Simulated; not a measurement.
Level of theory: DFT PBE, scalar-relativistic, plane waves, PAW. All cells share a 420 eV cutoff and Γ-centred k meshes spaced at most about 0.3 Å⁻¹ (about 0.25 or finer for metals, 2π included). No spin polarisation.

All energies are static (0 K, no zero-point motion).

Compare these two cells of Si2Sb2Te, each relaxed at this level.

A. Space group R-3m (No. 166), trigonal, a = 4.069 Å, c = 25.545 Å. Si has 3 Sb at 2.73 Å and 3 Te at 2.93 Å; Sb has 3 Si at 2.73 Å and 3 Sb at 3.24 Å; around Te lie 6 Si at 2.93 Å.

B. Space group Cmc2_1 (No. 36), orthorhombic, a = 12.300 Å, b = 7.244 Å, c = 6.865 Å. Around Si lie 1 Te at 2.57 Å and 3 Sb at 2.63–2.66 Å; around Sb lie 3 Si at 2.63–2.66 Å; Te is surrounded by 2 Si at 2.57 Å.

Question: Which form is favoured at zero pressure, and by what margin per atom?

Answer: B is lower, by 84 meV/atom. A has space group R-3m (No. 166), 24.4 Å³/atom and no gap on its mesh; B has space group Cmc2_1 (No. 36), 30.6 Å³/atom and no gap. Counting all near atoms (for each partner element, those within 1.25 times its shortest distance or 1.15 times the sum of covalent radii, where it is the nearest in units of that sum or under 1.3), A has Si 6, Sb 6, Te 6 and B has Si 4, Sb 3, Te 2. The lower one is the more open, so pressure narrows the difference. Even the lower one lies +0.13 eV/atom against the reference forms of the elements (uncorrected), so neither is stable at this level. Both come from invented guesses.

These runs have no spin–orbit coupling, which can matter for Sb and Te. Cells relaxed within their symmetry can be saddle points.
